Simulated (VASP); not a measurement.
# ScCl: single point with PBE

ScCl:

```
Sc Cl
1.0
     3.27287    0.00000    0.00000
     0.00000    3.27287    0.00000
     0.00000    0.00000    4.73499
Sc Cl
1 1
Direct
  0.00000 0.00000 0.00000
  0.50000 0.50000 0.50000
```

The cell was built by a generator and needn't be a form met in nature.

```yaml
Program: VASP 6.6.1
Task: single point
Functional: PBE
Potentials_or_basis: VASP PAW PBE potentials, release 64 (Sc_sv, Cl)
Cutoff: 520 eV
k_mesh: 8 × 8 × 6
Occupations: fermi-dirac, width 0.05 eV
Spin: no spin polarisation
Further_INCAR_settings: ALGO = Normal; EDIFF = 1e-07; NBANDS = 16
```

```yaml
Pressure: -5.9 GPa
Band_gap_on_the_k_mesh: none (metal or under the smearing width)
```

Stress tensor (GPa, compression positive):
```
-4.45  0.00  0.00
 0.00 -4.45  0.00
 0.00  0.00 -8.76
```

Levels at points of the mesh, in eV from the Fermi level:
| k point | band 6 | band 7 | band 8 | band 9 | band 10 | band 11 | band 12 | band 13 |
| --- | --- | --- | --- | --- | --- | --- | --- | --- |
| (0.00, 0.00, 0.00) | -5.57 | -3.47 | -3.47 | -2.80 | -0.65 | 0.23 | 1.49 | 1.49 |
| (0.50, 0.00, 0.00) | -6.67 | -5.23 | -3.18 | -0.57 | 0.92 | 1.19 | 1.50 | 1.66 |
| (0.50, 0.50, 0.00) | -5.72 | -5.72 | -4.40 | -0.90 | 0.01 | 0.01 | 0.15 | 2.88 |
| (0.00, 0.00, 0.50) | -6.74 | -3.54 | -3.54 | -0.79 | -0.57 | 1.80 | 1.80 | 2.25 |
| (0.50, 0.00, 0.50) | -6.36 | -5.46 | -3.11 | -1.22 | 0.13 | 0.92 | 1.28 | 1.59 |
| (0.50, 0.50, 0.50) | -5.83 | -5.83 | -5.10 | 0.40 | 1.08 | 1.08 | 1.37 | 2.75 |

Run time: 44 s on 1 thread of Intel(R) Xeon(R) Platinum 8259CL CPU @ 2.50GHz (Skylake/Cascade Lake) (shared host), peak memory 0.18 GiB.
